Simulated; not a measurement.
Theory: DFT PBE, scalar-relativistic, plane waves, PAW, and for the lanthanide a 4f-in-core norm-conserving potential. Settings: cutoff 770 eV, Γ-centred meshes spaced at most about 0.3 Å⁻¹, and about 0.25 Å⁻¹ or finer for metals (2π included), Gaussian smearing. No spin polarisation.

Each guess is relaxed in cell and atoms at zero pressure, on a coarse mesh first where it starts far from rest and then on a converged one. The steps can't lower the symmetry of the start, but it can rise. Energies are static (0 K, no zero-point motion).

Two unrelaxed guesses for Er5Br:

A.

```
Er Br
1.0
     4.32432    0.00000    0.00000
    -2.16216    3.74497    0.00000
     0.00000    0.00000    9.73731
Er Br
5 1
Cartesian
  0.0000 2.4967 0.0000
  2.1622 1.2483 0.0000
  0.0000 2.4967 4.8687
  2.1622 1.2483 4.8687
  0.0000 0.0000 4.8687
  0.0000 0.0000 0.0000
```

B.

```
Er Br
1.0
     6.16682    0.00000    0.00000
    -3.08341    5.34062    0.00000
     0.00000    0.00000    4.85367
Er Br
5 1
Direct
  0.00000 0.50000 0.50000
  0.33333 0.66667 0.00000
  0.66667 0.33333 0.00000
  0.50000 0.00000 0.50000
  0.50000 0.50000 0.50000
  0.00000 0.00000 0.00000
```

Question: Where do they end, and which end is lower?

Answer: A ends lower, by 276 meV/atom. A: P6/mmm at 26.3 Å³/atom → P6/mmm at 30.8 Å³/atom; B: P6/mmm at 26.6 Å³/atom → P6/mmm at 35.1 Å³/atom. Counting Er atoms around Br (those within 1.25 times the shortest such distance or 1.15 times the sum of covalent radii, 1.27 where that leaves under three; a plus sign parts nearer from farther groups; the shortest distance is added where it exceeds 1.18 times the sum of covalent radii), the end of A has Br 8 and the end of B has Br 6+12 from 3.7 Å. End of A. Conventional cell: a = 5.852 Å, c = 6.236 Å. Er on a site of symmetry -6m2 has 2 Er at 3.12 Å, 3 Er at 3.38 Å and 3 Br at 3.38 Å; around Er on a second site of symmetry -6m2 lie 2 Er at 3.12 Å and 6 Er at 3.38 Å; Br is surrounded by 2 Er at 3.12 Å and 6 Er at 3.38 Å; 1 more site not described. End of B. Conventional cell: a = 6.445 Å, c = 5.853 Å. Er on a site of symmetry mmm is surrounded by 4 Er at 3.22 Å and 4 Er at 3.47 Å; Er on a site of symmetry -6m2 is surrounded by 6 Er at 3.47 Å, 3 Er at 3.72 Å and 3 Br at 3.72 Å; around Br lie 6 Er at 3.72 Å and 12 Er at 4.35 Å.

Ends held by symmetry can be saddle points. Even the lowest of the cells shown lies +0.20 eV/atom against the elements. Some candidate types were left out of the draw beforehand, so a known form may be missing.

The lanthanide is trivalent by construction, without f bands, f moments or other valences. The reference runs of the other elements, and any phases without the lanthanide, used 420 eV, which shifts energies against them by under 10 meV/atom. The lanthanide's reference is the lowest of its hcp, dhcp and fcc cells.
